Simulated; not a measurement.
MgSe built on the wurtzite prototype, relaxed with r2SCAN: 5 runs in a PAW code, each a calculation of independent-particle optics. The symmetry is P6_3mc (No. 186, hexagonal); conventional cell a = 4.223 Å, c = 6.812 Å, 26.30 Å³ an atom. Around Mg lie 4 Se at 2.57–2.58 Å; around Se lie 4 Mg at 2.57–2.58 Å. Spin-unpolarised throughout. Whether this structure exists isn't addressed.

```yaml
crystal:
  lattice:
    - [4.22281, 0.00000, 0.00000]
    - [-2.11140, 3.65706, 0.00000]
    - [0.00000, 0.00000, 6.81216]
  atoms:
    - { symbol: Mg, position: [0.33333, 0.66667, 0.99809] }
    - { symbol: Mg, position: [0.66667, 0.33333, 0.49809] }
    - { symbol: Se, position: [0.33333, 0.66667, 0.37691] }
    - { symbol: Se, position: [0.66667, 0.33333, 0.87691] }
```

On meshes this coarse, single peaks can be features of the mesh. No local fields, no excitons; the zone sum runs over the cells of the mesh, and ε∞ includes the bands left out of the spectrum. Up to four peaks are listed, those above 15 % of the tallest and inside the complete range; the four can differ from row to row. Rows marked drawn have settings drawn at random (some not listed).

```tsv
functional	k mesh	broadening (eV)	scissors (eV)	range (eV)	settings	direct gap on the mesh before scissors (eV)	ε∞ xx	ε∞ yy	ε∞ zz	complete up to (eV)	tallest peaks of mean ε₂ (eV)
PBE	6×6×4	0.1	0.00	0–15	chosen	2.66	5.05	5.05	5.15	15.0	4.75 5.50 6.50 7.40
r2SCAN	6×6×4	0.1	0.00	0–15	chosen	3.35	4.45	4.45	4.52	15.0	6.05 7.30 7.50 8.00
PBE	6×6×4	0.1	0.98 (to HSE06)	0–15	chosen	2.66	4.49	4.49	4.57	15.0	5.75 6.45 7.50 8.35
LDA	6×6×2	0.25	0.00	0–30	drawn	2.39	5.32	5.32	5.42	30.0	5.30 6.50 7.35
r2SCAN	6×6×2	0.25	0.00	0–30	drawn	3.35	4.45	4.45	4.52	30.0	6.00 7.30 8.10
```

Spin-orbit coupling is left out.

Cost: 5 timed runs behind this (inputs of 4 atoms) took 48 to 72 s of wall time each (median 64 s), on 4 threads of Arm Neoverse V1. Launch command: `dft run input.yaml --threads 4 --pin off --max-ram 3686MiB --backend cpu --events-out ev --progress --plain --runs-dir out`. The hosts were shared, and the program was a development build.
